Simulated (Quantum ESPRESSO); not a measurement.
# Pd(100) under a row of overlayers, part 5 of 12

Aim: how a monolayer of each of several elements shifts the work function of Pd(100).

Quantum ESPRESSO 7.5; plane-wave DFT, PBE, GBRV ultrasoft pseudopotentials.

So far. Step 6 (Relaxation with pw.x, Li overlayer): The relaxation lowers the energy by 15 meV an atom. On the free atoms the largest force ends at 0.022 eV/Å. Step 7 (Self-consistent run, Li overlayer, with startingpot = …): The message: “c_bands (1): too many bands are not converged”. The message is a late symptom: the SCF loop had diverged, with an estimated accuracy of 4.31e+04 Ry in its last cycle.

## (9) Self-consistent run, Li overlayer

The run with open boundaries is repeated, now from the density of the periodic run.

Li.esm.in reads:

```
&control
  prefix = 'Li.esm'
  outdir = './out'
  pseudo_dir = './pseudo'
  calculation = 'scf'
  tprnfor = .true.
/
&system
  ibrav = 0
  nat = 6
  ntyp = 2
  ecutwfc = 40
  ecutrho = 200
  occupations = 'smearing'
  smearing = 'mv'
  degauss = 0.02
  assume_isolated = 'esm'
  esm_bc = 'bc1'
/
&electrons
  conv_thr = 1e-07
  mixing_beta = 0.4
  electron_maxstep = 120
  mixing_mode = 'local-TF'
  startingpot = 'file'
/
ATOMIC_SPECIES
  Pd  106.4200  pd_pbe_v1.4.uspp.F.UPF
  Li  6.9400  li_pbe_v1.4.uspp.F.UPF
CELL_PARAMETERS angstrom
  2.75064537881567 0.00000000000000 0.00000000000000
  0.00000000000000 2.75064537881567 0.00000000000000
  0.00000000000000 0.00000000000000 26.78000000000000
ATOMIC_POSITIONS crystal
  Pd  0.000000000000 0.000000000000 -0.179526348200
  Pd  0.500000000000 0.500000000000 -0.106897520800
  Pd  0.000000000000 0.000000000000 -0.034268693300
  Pd  0.500000000000 0.500000000000 0.041486289400
  Pd  0.000000000000 0.000000000000 0.118101167400
  Li  0.500000000000 0.500000000000 0.179526348200
K_POINTS automatic
  10 10 1 0 0 0
```

Run with:

```
cp -r out/Li.esm.pre.save out/Li.esm.save
OMP_NUM_THREADS=1 mpirun -n 4 pw.x -nk 4 -in Li.esm.in > Li.esm.out
```

The log of the run:

```text
[banner, memory and clock lines left out]
Program PWSCF v.7.5 starts
[citation notice left out]

[...]
Message from routine setup:
[...]
bravais-lattice index     =            0
     lattice parameter (alat)  =       5.1980  a.u.
     unit-cell volume          =    1367.3396 (a.u.)^3
     number of atoms/cell      =            6
     number of atomic types    =            2
     number of electrons       =        83.00
     number of Kohn-Sham states=           50
     kinetic-energy cutoff     =      40.0000  Ry
     charge density cutoff     =     200.0000  Ry
     scf convergence threshold =      1.0E-07
     mixing beta               =       0.4000
     number of iterations used =            8  local-TF  mixing
     Exchange-correlation=  SLA  PW   PBX  PBC
                           (   1   4   3   4   0   0   0)

     Effective Screening Medium Method
     Boundary Conditions: Vacuum-Slab-Vacuum
     total charge in unit cell        =   0.0000
     grid points for fit at edges     =        4

[...]
PseudoPot. # 1 for Pd read from file:
     ./pseudo/pd_pbe_v1.4.uspp.F.UPF
     Pseudo is Ultrasoft + core correction, Zval = 16.0
     Generated by new atomic code, or converted to UPF format
     Using radial grid of  887 points,  6 beta functions with:
                l(1) =   0
                l(2) =   0
                l(3) =   1
                l(4) =   1
                l(5) =   2
                l(6) =   2
     Q(r) pseudized with  8 coefficients,  rinner =    1.130   1.130   1.130
                                                       1.130   1.130

     PseudoPot. # 2 for Li read from file:
     ./pseudo/li_pbe_v1.4.uspp.F.UPF
     Pseudo is Ultrasoft, Zval =  3.0
     Generated by new atomic code, or converted to UPF format
     Using radial grid of  751 points,  5 beta functions with:
                l(1) =   0
                l(2) =   0
                l(3) =   0
                l(4) =   1
                l(5) =   1
     Q(r) pseudized with 10 coefficients,  rinner =    1.150   1.150   1.150

     atomic species   valence    mass     pseudopotential
     Pd               16.00   106.42000     Pd( 1.00)
     Li                3.00     6.94000     Li( 1.00)

      8 Sym. Ops. (no inversion) found

[...]
number of k points=    21  Marzari-Vanderbilt smearing, width (Ry)=  0.0200
[...]
Dense  grid:    65367 G-vectors     FFT dimensions: (  24,  24, 240)

     Smooth grid:    46871 G-vectors     FFT dimensions: (  24,  24, 216)

     The initial density is read from file :
     ./out/Li.esm.save/charge-density

     negative rho (up, down):  3.931E-01 0.000E+00
     Starting wfcs are   65 randomized atomic wfcs

     per-process dynamical memory:    82.6 Mb

     Self-consistent Calculation

     iteration #  1     ecut=    40.00 Ry     beta= 0.40
     Davidson diagonalization with overlap
     c_bands:  5 eigenvalues not converged
     c_bands:  4 eigenvalues not converged
     c_bands:  4 eigenvalues not converged
     c_bands:  4 eigenvalues not converged
     c_bands:  3 eigenvalues not converged
     c_bands:  3 eigenvalues not converged
     ethr =  1.00E-05,  avg # of iterations = 36.2

     negative rho (up, down):  3.946E-01 0.000E+00

     total energy              =   -1007.87419123 Ry
     estimated scf accuracy    <       5.55400986 Ry

     iteration #  2     ecut=    40.00 Ry     beta= 0.40
[...]
negative rho (up, down):  3.960E-01 0.000E+00

[...]
total energy              =   -1007.93999808 Ry
     estimated scf accuracy    <       1.01044352 Ry

     iteration #  3     ecut=    40.00 Ry     beta= 0.40
[...]
negative rho (up, down):  3.967E-01 0.000E+00

[...]
total energy              =   -1007.95477414 Ry
     estimated scf accuracy    <       0.11087604 Ry

     iteration #  4     ecut=    40.00 Ry     beta= 0.40
[...]
negative rho (up, down):  3.965E-01 0.000E+00

[...]
total energy              =   -1007.95620107 Ry
     estimated scf accuracy    <       0.01824135 Ry

     iteration #  5     ecut=    40.00 Ry     beta= 0.40
[...]
c_bands:  1 eigenvalues not converged
     c_bands:  1 eigenvalues not converged
[...]
negative rho (up, down):  3.959E-01 0.000E+00

[...]
total energy              =   -1007.95623654 Ry
     estimated scf accuracy    <       0.00227861 Ry

     iteration #  6     ecut=    40.00 Ry     beta= 0.40
[...]
c_bands:  1 eigenvalues not converged
     c_bands:  1 eigenvalues not converged
     c_bands:  1 eigenvalues not converged
[...]
negative rho (up, down):  3.953E-01 0.000E+00

[...]
total energy              =   -1007.95714509 Ry
     estimated scf accuracy    <       0.00621338 Ry

[...]
iteration # 13     ecut=    40.00 Ry     beta= 0.40
[...]
negative rho (up, down):  3.930E-01 0.000E+00

[...]
total energy              =   -1007.95793297 Ry
     estimated scf accuracy    <       0.00004169 Ry

     iteration # 14     ecut=    40.00 Ry     beta= 0.40
[...]
negative rho (up, down):  3.930E-01 0.000E+00

[...]
total energy              =   -1007.95794252 Ry
     estimated scf accuracy    <       0.00000714 Ry

     iteration # 15     ecut=    40.00 Ry     beta= 0.40
[...]
negative rho (up, down):  3.930E-01 0.000E+00

[...]
total energy              =   -1007.95792999 Ry
     estimated scf accuracy    <       0.00000227 Ry

     iteration # 16     ecut=    40.00 Ry     beta= 0.40
[...]
negative rho (up, down):  3.930E-01 0.000E+00

[...]
End of self-consistent calculation

          k = 0.0000 0.0000 0.0000 (  5909 PWs)   bands (ev):

   -53.9661 -53.7808 -53.7594 -53.7594 -53.6807 -53.6807 -53.6685 -53.5694
   -53.5694 -53.5211 -53.5165 -53.5165 -53.3033 -53.3033 -53.2046 -49.7351
   -10.6380  -9.7334  -9.0553  -8.8076  -8.7922  -8.4881  -8.3579  -7.8712
    -7.3451  -6.9624  -6.5769  -6.4899  -6.4899  -5.9110  -5.9110  -5.7015
    -5.3951  -5.2237  -5.2237  -5.1115  -5.0026  -4.6935  -4.4487  -4.4394
    -4.4394  -4.1680  -3.9995  -3.9459  -3.8740  -3.8740  -2.5958  -1.5132
    -1.0136   0.2281

          k = 0.0000 0.1000 0.0000 (  5867 PWs)   bands (ev):

   -53.9615 -53.8078 -53.7555 -53.7523 -53.7073 -53.6802 -53.6646 -53.5915
   -53.5668 -53.5372 -53.5173 -53.5162 -53.3236 -53.3020 -53.2027 -49.7332
   -10.4067  -9.5310  -8.9122  -8.6591  -8.6294  -8.3563  -8.2006  -7.7509
    -7.2651  -6.8687  -6.6310  -6.5668  -6.4441  -6.0159  -5.9337  -5.8917
    -5.4782  -5.3828  -5.3268  -5.0413  -5.0354  -4.7767  -4.6988  -4.5949
    -4.3301  -4.3259  -4.2602  -4.0737  -3.8426  -3.4076  -2.1146  -1.0570
    -0.5711   0.4454

[...]
the Fermi energy is    -3.9675 ev

!    total energy              =   -1007.95791816 Ry
     estimated scf accuracy    <       0.00000008 Ry
     smearing contrib. (-TS)   =       0.00253841 Ry
     internal energy E=F+TS    =   -1007.96045657 Ry

     The total energy is F=E-TS. E is the sum of the following terms:
     one-electron contribution =   20583.99758931 Ry
     hartree contribution      =  -10290.66587976 Ry
     xc contribution           =    -160.18883933 Ry
     ewald contribution        =  -11141.10332680 Ry

     convergence has been achieved in  16 iterations

     negative rho (up, down):  3.930E-01 0.000E+00

     Forces acting on atoms (cartesian axes, Ry/au):

     atom    1 type  1   force =     0.00000000    0.00000000   -0.00875356
     atom    2 type  1   force =     0.00000000    0.00000000   -0.00273835
     atom    3 type  1   force =     0.00000000    0.00000000    0.01157900
     atom    4 type  1   force =     0.00000000    0.00000000   -0.00097853
     atom    5 type  1   force =     0.00000000    0.00000000    0.00065363
     atom    6 type  2   force =     0.00000000    0.00000000   -0.00038199

     Total force =     0.014823     Total SCF correction =     0.001137

[...]
```

Run time: 95 s. Hardware: 4 MPI ranks of Arm Neoverse V1, shared host; peak memory 0.62 GiB; 6.3 min of CPU time.

This step gave:

- free energy: -13713.9661 eV
- Fermi energy: -3.967 eV
- vacuum line at the lower end of the cell, over the Fermi level: 5.107 eV
- vacuum line at the upper end of the cell, over the Fermi level: 2.828 eV

Electrostatic potential energy of an electron; zero at the Fermi level. Potential energy, planar mean against z:

```csv
z (Å),"potential energy, planar mean (eV)"
-13.0,5.11
-12.5,5.11
-12.0,5.11
-11.5,5.11
-11.0,5.11
-10.5,5.11
-10.0,5.11
-9.5,5.11
-9.0,5.11
-8.5,5.10
-8.0,5.10
-7.5,5.07
-7.0,4.98
-6.5,4.62
-6.0,3.18
-5.5,-2.63
-5.0,-8.90
-4.5,-7.98
-4.0,-2.14
-3.5,-4.32
-3.0,-9.41
-2.5,-7.69
-2.0,-1.98
-1.5,-5.08
-1.0,-9.67
-0.5,-6.92
0.0,-0.923
0.5,-4.35
1.0,-9.52
1.5,-7.18
2.0,-1.04
2.5,-3.68
3.0,-9.25
3.5,-7.97
4.0,-2.18
4.5,-1.78
5.0,-2.35
5.5,-0.115
6.0,1.52
6.5,2.27
7.0,2.60
7.5,2.74
8.0,2.79
8.5,2.81
9.0,2.82
9.5,2.83
10.0,2.83
10.5,2.83
11.0,2.83
11.5,2.83
12.0,2.83
12.5,2.83
13.0,2.83
```

The covered face stands at 2.83 eV against 5.13 eV when clean.

Inside the slab this potential holds the local part of the pseudopotentials, which can be repulsive at the nuclei; only its value in the vacuum has a meaning of its own.

## (10) Projected density of states, Li overlayer

Li.pdos.in reads:

```
&projwfc
  prefix = 'Li.esm'
  outdir = './out'
  filpdos = 'Li.pdos'
  Emin = -11.967
  Emax = 0.033
  DeltaE = 0.1
  ngauss = 0
  degauss = 0.01
/
```

Run with:

```
OMP_NUM_THREADS=1 mpirun -n 4 projwfc.x -in Li.pdos.in > Li.pdos.out
```

The log of the run:

```text
[banner, memory and clock lines left out]
Program PROJWFC v.7.5 starts

          URL

     ./out/Li.esm.save/

     IMPORTANT: XC functional enforced from input :
     Exchange-correlation= PBE
                           (   1   4   3   4   0   0   0)
     Any further DFT definition will be discarded
     Please, verify this is what you really want

     negative rho (up, down):  3.930E-01 0.000E+00

     Gaussian broadening (read from input): ngauss,degauss=   0    0.010000

     Calling projwave ....
     one sub-group per band group will be used

     linear algebra parallelized on   4 procs

  Problem Sizes
  natomwfc =           65
  nx       =           33
  nbnd     =           50
  nkstot   =           21
  npwx     =         1550
  nkb      =           99

     Atomic states used for projection
     (read from pseudopotential files):

     state #   1: atom   1 (Pd ), wfc  1 (l=1 m= 1)
     state #   2: atom   1 (Pd ), wfc  1 (l=1 m= 2)
     state #   3: atom   1 (Pd ), wfc  1 (l=1 m= 3)
     state #   4: atom   1 (Pd ), wfc  2 (l=2 m= 1)
     state #   5: atom   1 (Pd ), wfc  2 (l=2 m= 2)
     state #   6: atom   1 (Pd ), wfc  2 (l=2 m= 3)
     state #   7: atom   1 (Pd ), wfc  2 (l=2 m= 4)
     state #   8: atom   1 (Pd ), wfc  2 (l=2 m= 5)
     state #   9: atom   1 (Pd ), wfc  3 (l=0 m= 1)
     state #  10: atom   1 (Pd ), wfc  4 (l=1 m= 1)
     state #  11: atom   1 (Pd ), wfc  4 (l=1 m= 2)
     state #  12: atom   1 (Pd ), wfc  4 (l=1 m= 3)
     state #  13: atom   2 (Pd ), wfc  1 (l=1 m= 1)
     state #  14: atom   2 (Pd ), wfc  1 (l=1 m= 2)
     state #  15: atom   2 (Pd ), wfc  1 (l=1 m= 3)
     state #  16: atom   2 (Pd ), wfc  2 (l=2 m= 1)
     state #  17: atom   2 (Pd ), wfc  2 (l=2 m= 2)
     state #  18: atom   2 (Pd ), wfc  2 (l=2 m= 3)
     state #  19: atom   2 (Pd ), wfc  2 (l=2 m= 4)
     state #  20: atom   2 (Pd ), wfc  2 (l=2 m= 5)
     state #  21: atom   2 (Pd ), wfc  3 (l=0 m= 1)
     state #  22: atom   2 (Pd ), wfc  4 (l=1 m= 1)
     state #  23: atom   2 (Pd ), wfc  4 (l=1 m= 2)
     state #  24: atom   2 (Pd ), wfc  4 (l=1 m= 3)
     state #  25: atom   3 (Pd ), wfc  1 (l=1 m= 1)
     state #  26: atom   3 (Pd ), wfc  1 (l=1 m= 2)
     state #  27: atom   3 (Pd ), wfc  1 (l=1 m= 3)
     state #  28: atom   3 (Pd ), wfc  2 (l=2 m= 1)
     state #  29: atom   3 (Pd ), wfc  2 (l=2 m= 2)
     state #  30: atom   3 (Pd ), wfc  2 (l=2 m= 3)
     state #  31: atom   3 (Pd ), wfc  2 (l=2 m= 4)
     state #  32: atom   3 (Pd ), wfc  2 (l=2 m= 5)
     state #  33: atom   3 (Pd ), wfc  3 (l=0 m= 1)
     state #  34: atom   3 (Pd ), wfc  4 (l=1 m= 1)
     state #  35: atom   3 (Pd ), wfc  4 (l=1 m= 2)
     state #  36: atom   3 (Pd ), wfc  4 (l=1 m= 3)
     state #  37: atom   4 (Pd ), wfc  1 (l=1 m= 1)
     state #  38: atom   4 (Pd ), wfc  1 (l=1 m= 2)
     state #  39: atom   4 (Pd ), wfc  1 (l=1 m= 3)
     state #  40: atom   4 (Pd ), wfc  2 (l=2 m= 1)
     state #  41: atom   4 (Pd ), wfc  2 (l=2 m= 2)
     state #  42: atom   4 (Pd ), wfc  2 (l=2 m= 3)
     state #  43: atom   4 (Pd ), wfc  2 (l=2 m= 4)
     state #  44: atom   4 (Pd ), wfc  2 (l=2 m= 5)
     state #  45: atom   4 (Pd ), wfc  3 (l=0 m= 1)
     state #  46: atom   4 (Pd ), wfc  4 (l=1 m= 1)
     state #  47: atom   4 (Pd ), wfc  4 (l=1 m= 2)
     state #  48: atom   4 (Pd ), wfc  4 (l=1 m= 3)
     state #  49: atom   5 (Pd ), wfc  1 (l=1 m= 1)
     state #  50: atom   5 (Pd ), wfc  1 (l=1 m= 2)
     state #  51: atom   5 (Pd ), wfc  1 (l=1 m= 3)
     state #  52: atom   5 (Pd ), wfc  2 (l=2 m= 1)
     state #  53: atom   5 (Pd ), wfc  2 (l=2 m= 2)
     state #  54: atom   5 (Pd ), wfc  2 (l=2 m= 3)
     state #  55: atom   5 (Pd ), wfc  2 (l=2 m= 4)
     state #  56: atom   5 (Pd ), wfc  2 (l=2 m= 5)
     state #  57: atom   5 (Pd ), wfc  3 (l=0 m= 1)
     state #  58: atom   5 (Pd ), wfc  4 (l=1 m= 1)
     state #  59: atom   5 (Pd ), wfc  4 (l=1 m= 2)
     state #  60: atom   5 (Pd ), wfc  4 (l=1 m= 3)
     state #  61: atom   6 (Li ), wfc  1 (l=0 m= 1)
     state #  62: atom   6 (Li ), wfc  2 (l=0 m= 1)
     state #  63: atom   6 (Li ), wfc  3 (l=1 m= 1)
     state #  64: atom   6 (Li ), wfc  3 (l=1 m= 2)
     state #  65: atom   6 (Li ), wfc  3 (l=1 m= 3)

[... projections of each state ...]
Lowdin Charges:

     Atom #   1: total charge =  15.9638, s =  0.3040,
     Atom #   1: total charge =  15.9638, p =  6.5840, pz=  2.1303, px=  2.2269, py=  2.2269,
     Atom #   1: total charge =  15.9638, d =  9.0758, dz2=  1.8814, dxz=  1.8344, dyz=  1.8344, dx2-y2=  1.6735, dxy=  1.8521,
     Atom #   2: total charge =  16.0236, s =  0.2633,
     Atom #   2: total charge =  16.0236, p =  6.8104, pz=  2.2837, px=  2.2633, py=  2.2633,
     Atom #   2: total charge =  16.0236, d =  8.9499, dz2=  1.8773, dxz=  1.7212, dyz=  1.7212, dx2-y2=  1.7526, dxy=  1.8776,
     Atom #   3: total charge =  15.9885, s =  0.2592,
     Atom #   3: total charge =  15.9885, p =  6.7697, pz=  2.2586, px=  2.2556, py=  2.2556,
     Atom #   3: total charge =  15.9885, d =  8.9596, dz2=  1.8623, dxz=  1.7469, dyz=  1.7469, dx2-y2=  1.7434, dxy=  1.8600,
     Atom #   4: total charge =  16.0071, s =  0.2568,
     Atom #   4: total charge =  16.0071, p =  6.7549, pz=  2.2531, px=  2.2509, py=  2.2509,
     Atom #   4: total charge =  16.0071, d =  8.9955, dz2=  1.8383, dxz=  1.7893, dyz=  1.7893, dx2-y2=  1.7019, dxy=  1.8768,
     Atom #   5: total charge =  16.1400, s =  0.2736,
     Atom #   5: total charge =  16.1400, p =  6.7686, pz=  2.2630, px=  2.2528, py=  2.2528,
     Atom #   5: total charge =  16.1400, d =  9.0977, dz2=  1.8108, dxz=  1.8478, dyz=  1.8478, dx2-y2=  1.6887, dxy=  1.9027,
     Atom #   6: total charge =   2.8367, s =  2.1661,
     Atom #   6: total charge =   2.8367, p =  0.6706, pz=  0.1469, px=  0.2619, py=  0.2619,
     Atom #   6: total charge =   2.8367, d =  0.0000, dz2=  0.0000, dxz=  0.0000, dyz=  0.0000, dx2-y2=  0.0000, dxy=  0.0000,
     Spilling Parameter:   0.0005

Note: The following floating-point exceptions are signalling: IEEE_DIVIDE_BY_ZERO IEEE_UNDERFLOW_FLAG
Note: The following floating-point exceptions are signalling: IEEE_DIVIDE_BY_ZERO IEEE_UNDERFLOW_FLAG
Note: The following floating-point exceptions are signalling: IEEE_DIVIDE_BY_ZERO IEEE_UNDERFLOW_FLAG
Note: The following floating-point exceptions are signalling: IEEE_DIVIDE_BY_ZERO IEEE_UNDERFLOW_FLAG
```

Run time: 1.6 s. Hardware: 4 MPI ranks; peak memory 0.09 GiB; 6.3 s of CPU time.

Read from the output:

- spilling of the projection: 5.00e-4

Projected DOS an atom over height of the atomic layer and energy from the Fermi level. Columns are the atomic layers from the bottom up.

Ten even steps from '_' (0.00 states/eV) to '@' (2.95 states/eV), each cell a mean:
```
__________..
............
::........__
######**--__
@@##++##++__
@@++**##**__
@@++**##%%__
%%====##@@__
##**##**%%__
**##@@**@@__
++++**++##__
++**==++**__
==##==##**__
--%%%%**==__
..++**--..__
____________
____________
____________
____________
____________
____________
____________
```
Columns: height of the atomic layer (Å) from -4.81 to 4.81 (not evenly spaced); rows upwards: energy from the Fermi level (eV) from -8.00 to 1.40.

The atomic orbitals miss 0.1 % of the occupied states; for empty states the projections can miss much more.

(Continued in part 6 of 12.)

[Logs are printed without paths, hosts, clocks, repeated set-up lines and the standing remarks that a program may print on its own settings, such as how far it seeks lower states.]

[Hosts, paths, dates, database ids (printed as entryN), source tags and the programs' standing remarks are cut or masked in the printed files.]

[Maps of the electrostatic potential energy from the unnamed code leave out the sawtooth potential of an applied field or a dipole correction, so their vacuum need not be flat; planar profiles and work functions include it.]
